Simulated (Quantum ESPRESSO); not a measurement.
Wanted: the native input for a Quantum ESPRESSO 7.5 run.

```yaml
Task: single point
Functional: PBE
Potentials_or_basis: SG15 PBE 1.2
Cutoff: 952 eV
Density_cutoff: 3810 eV
k_mesh: 3 × 3 × 3
Occupations: fermi-dirac, width 0.05 eV
Spin: no spin polarisation
Mixing_beta: 0.5
Most_SCF_iterations: 120
SCF_threshold: 4e-10 Ry
```

TePd:

```
CELL_PARAMETERS angstrom
4.03477 0.00000 0.00000
-2.01739 3.49422 0.00000
0.00000 0.00000 3.93774
ATOMIC_POSITIONS crystal
Pd 0.00000 0.00000 0.00000
Te 0.66667 0.33333 0.50000
```

Measurements of this composition are mostly on another form, of space group No. 194.

The input as run:

pw.in

```
&CONTROL
  calculation = 'scf'
  prefix = 'pwscf'
  outdir = './tmp'
  pseudo_dir = './pseudo'
  tprnfor = .true.
  tstress = .true.
  disk_io = 'nowf'
/
&SYSTEM
  ibrav = 0
  nat = 2
  ntyp = 2
  ecutwfc = 70
  nbnd = 25
  occupations = 'smearing'
  smearing = 'fd'
  degauss = 0.00367493
/
&ELECTRONS
  conv_thr = 4d-10
  electron_maxstep = 120
  mixing_beta = 0.5
/
ATOMIC_SPECIES
Pd   106.4200 Pd_ONCV_PBE-1.2.upf
Te   127.6000 Te_ONCV_PBE-1.2.upf
CELL_PARAMETERS angstrom
   4.0347723400    0.0000000000    0.0000000000
  -2.0173861700    3.4942153400    0.0000000000
   0.0000000000    0.0000000000    3.9377379000
ATOMIC_POSITIONS crystal
Pd     0.0000000000    0.0000000000    0.0000000000
Te     0.6666666667    0.3333333333    0.5000000000
K_POINTS automatic
3 3 3 0 0 0
```

Potentials or basis: SG15 PBE 1.2.

The run is started by

```bash
$ OMP_NUM_THREADS=1 mpirun -n 2 pw.x -nk 2 -in pw.in > pw.out
```

Results of the run:

```yaml
Pressure: -11.8 GPa
Band_gap_on_the_k_mesh: none (metal or under the smearing width)
```

Caveat: the k mesh is coarse (spacing up to 0.60 Å⁻¹), so the values aren't converged.

It took 6.5 s on 2 MPI ranks on Arm Neoverse V1, on a shared host, peak memory 0.14 GiB a rank.
